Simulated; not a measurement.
Start of a relaxation of Nd2CdC2:

```cif
data_structure
_symmetry_space_group_name_H-M 'P-1'
_symmetry_Int_Tables_number 2
_cell_length_a 4.2649
_cell_length_b 4.9340
_cell_length_c 6.8834
_cell_angle_alpha 75.444
_cell_angle_beta 86.714
_cell_angle_gamma 67.863
_cell_volume 129.75
loop_
_atom_site_label
_atom_site_type_symbol
_atom_site_symmetry_multiplicity
_atom_site_Wyckoff_symbol
_atom_site_fract_x
_atom_site_fract_y
_atom_site_fract_z
_atom_site_occupancy
Nd1 Nd 1 d 0.50000 0.00000 0.00000 1
Nd2 Nd 1 g 0.00000 0.50000 0.50000 1
Cd1 Cd 1 c 0.00000 0.50000 0.00000 1
C1 C 2 i 0.30079 0.05553 0.57135 1
```

The calculation used DFT PBE, scalar-relativistic, plane waves, PAW, and for the lanthanide a 4f-in-core norm-conserving potential. Cutoff 660 eV, Gaussian smearing, Γ-centred meshes. Cell and atoms relax first on a coarse mesh, the cell is then made exact in the group found at 0.06 to 0.08 Å, and last on a converged mesh; the steps can't lower the symmetry of their start. No spin polarisation.

A guess keeps its type if space group and coordination stay and the shape of the cell changes little (axis ratios within about 15 %, angles within 6°); the volume may change.

Question: Will the relaxed cell still be of the starting type?

Answer: It doesn't keep its type. The symmetry goes from P-1 (No. 2) to P4/mmm (No. 123). The volume per atom shrinks by 14.2 %, from 25.9 to 22.3 Å³. The shortest distance goes from 1.88 Å (C–C) to 1.30 Å (C–C). Counting neighbours within 15 % of an atom's shortest distance, the start has C 2, Cd 2, Nd 2 and the end C 1, Cd 6, Nd 6/10. In detail, at the end Nd on its first site is surrounded by 2 C at 2.56 Å and 4 Cd at 2.94 Å; around Cd lie 4 Nd at 2.94 Å and 2 Nd at 3.21 Å; C has 1 C at 1.30 Å, 1 Nd at 2.56 Å and 4 Nd at 3.01 Å; 1 more site not described.

```
Nd Cd C
1.0
     4.16319    0.00000    0.00000
     0.00000    4.16319    0.00000
     0.00000    0.00000    6.42478
Nd Cd C
2 1 2
Direct
  0.50000 0.50000 0.00000
  0.00000 0.00000 0.50000
  0.00000 0.00000 0.00000
  0.50000 0.50000 0.39897
  0.50000 0.50000 0.60103
```

The zero of energy is the elements' standard structures at the same level; no fitted shifts are applied.

Question: At what energy does it end?

Answer: +0.04 eV/atom. The separate elements lie lower, so it is unstable against them.

The last run used an 8×8×6 mesh (in the run's order of axes) for its 5-atom cell and Gaussian smearing of 0.10 eV. The end has P2/m (No. 10) at a tolerance of 0.01 Å; the cell shown is made exact in the group found at 0.05 Å. The k mesh leaves some 4 meV/atom of noise in the energy of each metallic cell. The reference form of C is held partly by dispersion forces, which this level lacks. Symmetry constrained the relaxation, so the result can be a saddle point. Another cell of the same search, in P2_1, lies 136 meV/atom lower, so this cell isn't the stable form at this level.

The lanthanide is trivalent by construction, without f bands, f moments or other valences. The reference runs of the other elements, and any phases without the lanthanide, used 420 eV, which shifts energies against them by under 10 meV/atom. The lanthanide's reference is the lowest of its hcp, dhcp and fcc cells.

In counts of neighbours, a slash parts the counts of unlike sites.

Run times: 3 of the runs behind this (PBE cell relaxation; inputs of 5 to 10 atoms) needed 2.3 to 11 min of wall time each, on 1 to 4 threads of Arm Neoverse V2. Launch command of the longest: `dft run input.yaml --threads 1 --pin off --max-ram 2816MiB --backend cpu --events-out ev --progress --plain --runs-dir out`. The hosts were shared, and the program was a development build.
